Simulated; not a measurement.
Stability checks on a candidate for Co3Si8Ni

The cell was found from a structure generator's guess, not taken from experiment.

All numbers below come from DFT PBE, scalar-relativistic, plane waves, PAW. The final run on the 12-atom cell used 420 eV, a Γ-centred 10×10×4 mesh, 0.10 eV smearing and no spin polarisation.

```cif
data_structure
_symmetry_space_group_name_H-M 'P 1'
_symmetry_Int_Tables_number 1
_cell_length_a 3.7951
_cell_length_b 3.7951
_cell_length_c 10.7568
_cell_angle_alpha 90.000
_cell_angle_beta 90.000
_cell_angle_gamma 90.000
_cell_volume 154.93
loop_
_atom_site_label
_atom_site_type_symbol
_atom_site_fract_x
_atom_site_fract_y
_atom_site_fract_z
_atom_site_occupancy
Co1 Co 0.00000 0.00000 0.00000 1
Co2 Co 0.50000 0.50000 0.25130 1
Co3 Co 0.50000 0.50000 0.74870 1
Si1 Si 0.50000 0.00000 0.12421 1
Si2 Si 0.00000 0.50000 0.37195 1
Si3 Si 0.50000 0.00000 0.62805 1
Si4 Si 0.00000 0.50000 0.87579 1
Si5 Si 0.50000 0.00000 0.37195 1
Si6 Si 0.00000 0.50000 0.62805 1
Si7 Si 0.50000 0.00000 0.87579 1
Si8 Si 0.00000 0.50000 0.12421 1
Ni1 Ni 0.00000 0.00000 0.50000 1
```

The zero of energy is the elements' standard structures at the same level; no fitted shifts are applied.

Question: These tests were run: energy against the elements; random kick, then relaxation without symmetry; phonons on a 2×2×1 q mesh. What do they show?

Answer:

```
                                         test                         result
                  energy against the elements                  −0.46 eV/atom
random kick, then relaxation without symmetry                        returns
                    phonons on a 2×2×1 q mesh  no imaginary mode on the mesh
```

It fails none of these tests. Other phases of the system weren't compared here, so this isn't yet thermodynamic stability.

Trial moments died out on the coarse mesh, so the last step has no spin; another magnetic start might hold. The kick test ran on a coarse mesh. The run for the phonons used a 10×10×4 k mesh and Fermi–Dirac smearing of 0.15 eV.

Wall time of the runs, where recorded: PBE single point (2 runs, 12 atoms), 2.4 to 8 s each; PBE cell relaxation (12 atoms), 25 s; PBE phonon run, 26 min. They ran on 4 threads of Arm Neoverse V2. Launch command: `dft run input.yaml --threads 4 --pin off --max-ram 8192MiB --backend cpu --events-out ev --progress --plain --runs-dir out`. Each time covers all that its run computed. The hosts were shared, so the times are rough. The program was a development build.
